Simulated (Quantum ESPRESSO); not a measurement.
**BPt: single point with PBE**

The system is BPt.

```
B Pt
1.0
    -1.61132    1.61132    2.25163
     1.61132   -1.61132    2.25163
     1.61132    1.61132   -2.25163
B Pt
1 1
Direct
  0.50000 0.50000 0.00000
  0.00000 0.00000 0.00000
```

The cell was built by a generator and needn't be a form met in nature.

| Item | Value |
| --- | --- |
| Program | Quantum ESPRESSO 7.5 |
| Task | single point |
| Functional | PBE |
| Potentials or basis | SSSP 1.3 efficiency PBE |
| Cutoff | 748 eV |
| Density cutoff | 5987 eV |
| k mesh | 12 × 12 × 12 |
| Occupations | fermi-dirac, width 0.05 eV |
| Spin | no spin polarisation |
| Mixing beta | 0.5 |
| Most SCF iterations | 120 |
| SCF threshold | 4e-10 Ry |

```yaml
Pressure: -1.4 GPa
Band_gap_on_the_k_mesh: none (metal or under the smearing width)
```

Stress tensor (GPa, compression positive):
```
-2.17  0.00  0.00
 0.00 -2.17  0.00
 0.00  0.00  0.28
```

Levels at points of the mesh, in eV from the Fermi level:
| k point | band 5 | band 6 | band 7 | band 8 | band 9 | band 10 | band 11 | band 12 | band 13 | band 14 |
| --- | --- | --- | --- | --- | --- | --- | --- | --- | --- | --- |
| (0.00, 0.00, 0.00) | -4.26 | -4.26 | -4.15 | -3.64 | -3.60 | 2.14 | 2.16 | 2.16 | 11.17 | 11.81 |
| (0.00, 0.00, -0.50) | -5.81 | -4.47 | -2.75 | -1.83 | -1.78 | -0.35 | -0.28 | 1.30 | 6.78 | 13.99 |
| (0.00, -0.50, 0.00) | -7.26 | -5.95 | -5.95 | -2.36 | -2.32 | -0.65 | 7.35 | 7.37 | 7.55 | 10.82 |
| (-0.50, -0.50, -0.50) | -5.78 | -4.39 | -2.71 | -1.81 | -1.81 | -0.41 | -0.41 | 1.46 | 6.62 | 13.82 |

Run time: 26 s on 1 thread of Intel(R) Xeon(R) 6975P-C (Granite Rapids), on a shared host, peak memory 0.17 GiB.

Spin-orbit coupling is left out, which matters for the levels of Pt.
